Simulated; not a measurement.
Theory: DFT PBE, scalar-relativistic, plane waves, PAW. Settings: cutoff 420 eV, Γ-centred meshes spaced at most about 0.3 Å⁻¹, and about 0.25 Å⁻¹ or finer for metals (2π included), Gaussian smearing. No spin polarisation.

These are static total energies at zero pressure.

Question: Order these relaxed structures of GaSb3 by energy, lowest first, with the energy over the lowest of them.
A.

```
Ga Sb
1.0
     3.03185    0.00000    0.00000
     0.00000    3.19507    0.00000
     0.00000    0.00000   11.21022
Ga Sb
1 3
Direct
  0.00000 0.00000 0.00000
  0.00000 0.50000 0.23592
  0.00000 0.00000 0.50000
  0.00000 0.50000 0.76408
```

B.

```
Ga Sb
1.0
     0.00000    3.71774    3.71774
     3.71774    0.00000    3.71774
     3.71774    3.71774    0.00000
Ga Sb
1 3
Cartesian
  0.0000 0.0000 0.0000
  1.8589 1.8589 1.8589
  5.5766 5.5766 5.5766
  3.7177 3.7177 3.7177
```

C.

```
Ga Sb
1.0
    -3.02010    3.02010    3.02010
     3.02010   -3.02010    3.02010
     3.02010    3.02010   -3.02010
Ga Sb
1 3
Direct
  0.00000 0.00000 0.00000
  0.50000 0.00000 0.50000
  0.00000 0.50000 0.50000
  0.50000 0.50000 0.00000
```

D.

```
Ga Sb
1.0
     4.39726    0.00000    0.00000
    -2.19863    3.80814    0.00000
     0.00000    0.00000   14.81559
Ga Sb
2 6
Direct
  0.33333 0.66667 0.06492
  0.66667 0.33333 0.30755
  0.00000 0.00000 0.99967
  0.33333 0.66667 0.24912
  0.66667 0.33333 0.49265
  0.00000 0.00000 0.59276
  0.33333 0.66667 0.74034
  0.66667 0.33333 0.84400
```

Answer: D (0 meV/atom), C (89 meV/atom), A (169 meV/atom), B (221 meV/atom). Forms: D P3m1; C Im-3m; A Pmmm; B BiF3 (D0_3) type, Fm-3m. Counting Sb atoms around Ga (those within 1.25 times the shortest such distance or 1.15 times the sum of covalent radii, 1.27 where that leaves under three; a plus sign parts nearer from farther groups; the shortest distance is added where it exceeds 1.18 times the sum of covalent radii): D has Ga 4; C has Ga 6; A has Ga 4 from 3.1 Å; B has Ga 8+6 from 3.2 Å. D holds Sb–Sb nets (shortest 2.94 Å); C holds Sb–Sb bonds in all directions (shortest 3.02 Å); A holds Sb–Sb nets (shortest 3.03 Å) (bonds between like non-metal atoms; other contacts aren't counted). Origin: A and D, invented; B, reached from a Materials Project cell; C, invented, then shaken at random and relaxed again.

These runs have no spin–orbit coupling, which can matter for Sb. Cells relaxed within their symmetry can be saddle points. Some structure types and database cells were kept out of the candidates from the start, so a known form may be missing.
